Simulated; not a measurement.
The calculation used DFT PBE, scalar-relativistic, plane waves, PAW. Settings: cutoff 420 eV, Γ-centred meshes spaced at most about 0.3 Å⁻¹, and about 0.25 Å⁻¹ or finer for metals (2π included), Gaussian smearing. Spin is collinear in cells that carry moments; the others ran without spin or lost their moments.

Each guess is relaxed in cell and atoms at zero pressure, on a coarse mesh first where it starts far from rest and then on a converged one. The steps can't lower the symmetry of the start, but it can rise. Energies are static (0 K, no zero-point motion).

Two unrelaxed guesses for ZrIn2Se3:

A.

Space group P4/mmm (No. 123). a = 3.638 Å, b = 3.638 Å, c = 11.015 Å, α = 90.00°, β = 90.00°, γ = 90.00°
| atom | site | symmetry | x | y | z |
| --- | --- | --- | --- | --- | --- |
| Zr | 1c | 4/mmm | 0.5000 | 0.5000 | 0.0000 |
| In | 2h | 4mm | 0.5000 | 0.5000 | 0.3248 |
| Se | 2g | 4mm | 0.0000 | 0.0000 | 0.8391 |
| Se | 1b | 4/mmm | 0.0000 | 0.0000 | 0.5000 |

B.

Space group P6/mmm (No. 191). a = 6.822 Å, b = 6.822 Å, c = 3.568 Å, α = 90.00°, β = 90.00°, γ = 120.00°
```json
{"atom": "Zr", "site": "1a", "symmetry": "6/mmm", "x": "0.0000", "y": "0.0000", "z": "0.0000"}
{"atom": "In", "site": "2c", "symmetry": "-6m2", "x": "0.6667", "y": "0.3333", "z": "0.0000"}
{"atom": "Se", "site": "3g", "symmetry": "mmm", "x": "0.5000", "y": "0.5000", "z": "0.5000"}
```

Task: Where do they end, and which end is lower?

Result: A ends lower, by 0.92 eV/atom. A: P4/mmm at 24.3 Å³/atom → P4/mmm at 23.1 Å³/atom; B: P6/mmm at 24.0 Å³/atom → P6/mmm at 27.9 Å³/atom. Counting Se atoms around In and Zr (those within 1.25 times the shortest such distance or 1.15 times the sum of covalent radii, 1.27 where that leaves under three; a plus sign parts nearer from farther groups; the shortest distance is added where it exceeds 1.18 times the sum of covalent radii), the end of A has Zr 8, In 4+4 and the end of B has Zr 12 from 4.1 Å, In 6. End of A. Conventional cell: a = 3.517 Å, c = 11.223 Å. Zr has 8 Se at 2.91 Å, 4 Zr at 3.52 Å and 2 In at 3.81 Å; around In lie 4 Se at 3.07 Å, 4 Se at 3.38 Å, 5 In at 3.52–3.60 Å and 1 Zr at 3.81 Å; Se on a site of symmetry 4/mmm is surrounded by 8 In at 3.07 Å and 4 Se at 3.52 Å; 1 more site not described. End of B. Conventional cell: a = 7.263 Å, c = 3.670 Å. Zr is surrounded by 2 Zr at 3.67 Å, 12 Se at 4.07 Å and 6 In at 4.19 Å; In is surrounded by 6 Se at 2.79 Å, 2 In at 3.67 Å, 3 In at 4.19 Å and 3 Zr at 4.19 Å; Se is surrounded by 4 In at 2.79 Å, 6 Se at 3.63–3.67 Å and 4 Zr at 4.07 Å.

Ends held by symmetry can be saddle points. Another magnetic order may lie lower.
